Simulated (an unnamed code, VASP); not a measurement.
# CsI4 in VASP and in the unnamed code

File INCAR:

```
PREC = Accurate
ENCUT = 520
EDIFF = 1E-6
ISMEAR = 0
SIGMA = 0.1
LREAL = F
LASPH = T
NELM = 100
ALGO = Normal
ISIF = 2
LWAVE = F
LCHARG = F
GGA = PE
NBANDS = 26
```

The input KPOINTS:

```
Automatic mesh
0
Gamma
  4 4 4
```

The input POSCAR:

```
CsI4
1.0
    0.0000000000      4.3205045900      4.3205045900
    4.3205045900      0.0000000000      4.3205045900
    4.3205045900      4.3205045900      0.0000000000
Cs I
1 4
Direct
    0.7500000000      0.7500000000      0.7500000000
    0.1687207100      0.1687207100      0.1687207100
    0.1687207100      0.1687207100      0.4938378600
    0.1687207100      0.4938378600      0.1687207100
    0.4938378600      0.1687207100      0.1687207100
```

Input for the unnamed code:

```yaml
crystal:
  lattice:
    - [0.0, 4.32050459, 4.32050459]
    - [4.32050459, 0.0, 4.32050459]
    - [4.32050459, 4.32050459, 0.0]
  atoms:
    - { symbol: Cs, position: [0.75, 0.75, 0.75] }
    - { symbol: I, position: [0.16872071, 0.16872071, 0.16872071] }
    - { symbol: I, position: [0.16872071, 0.16872071, 0.49383786] }
    - { symbol: I, position: [0.16872071, 0.49383786, 0.16872071] }
    - { symbol: I, position: [0.49383786, 0.16872071, 0.16872071] }
basis:
  ecutwfc: 420
kpoints:
  mp_grid: { grid: [4, 4, 4] }
hamiltonian:
  xc: pbe
scf:
  occupations: { method: gaussian, width: 0.1 }
  lower_state_search: "off"
output:
  forces: true
  stress: true
  eigenvalues: true
```

Alike in both runs: task single point; functional PBE; k mesh 4 × 4 × 4; occupations gaussian, width 0.1 eV; no spin polarisation.

```csv
,VASP,unnamed code
version,VASP 6.6.1,unnamed code
potentials or method,"VASP PAW PBE potentials, release 64 (Cs_sv, I)","scalar-relativistic, plane waves, PAW"
plane-wave cutoff (eV),520,420
valence electrons in the cell,37,77
```

The unnamed code gave:

| Item | Value |
| --- | --- |
| gap on the k mesh at the Fermi level (eV) | none |
| rms of the force components (eV/Å) | 46.105 |

Q: Which values does VASP return?

A: gap on the k mesh at the Fermi level (eV): none; rms of the force components (eV/Å): 47.043.

Atom by atom the forces differ by 0.938 eV/Å (rms over components). A gap of «none» marks a metal or a gap that the smearing closes. The functional is the same, so the differences come from potentials, cutoffs and numerics. The two sets of potentials don't hold the same shells in valence.

Caveats: an odd number of electrons without spin polarisation forces a metal; a magnetic or distorted state may lie lower. Spin-orbit coupling is left out, which matters for the levels of Cs, I.

Run times:

- unnamed code: 6.7 s of wall time on 1 thread of an Intel Xeon Platinum 8488C (Sapphire Rapids), started by `dft run input.yaml --threads 1 --pin off --max-ram 2048MiB --backend cpu --events-out ev --progress --plain --runs-dir out`.

Each time is that of a single run on a host shared with other jobs, which can slow it. A run may also have computed things that aren't shown. The unnamed code was a development build.
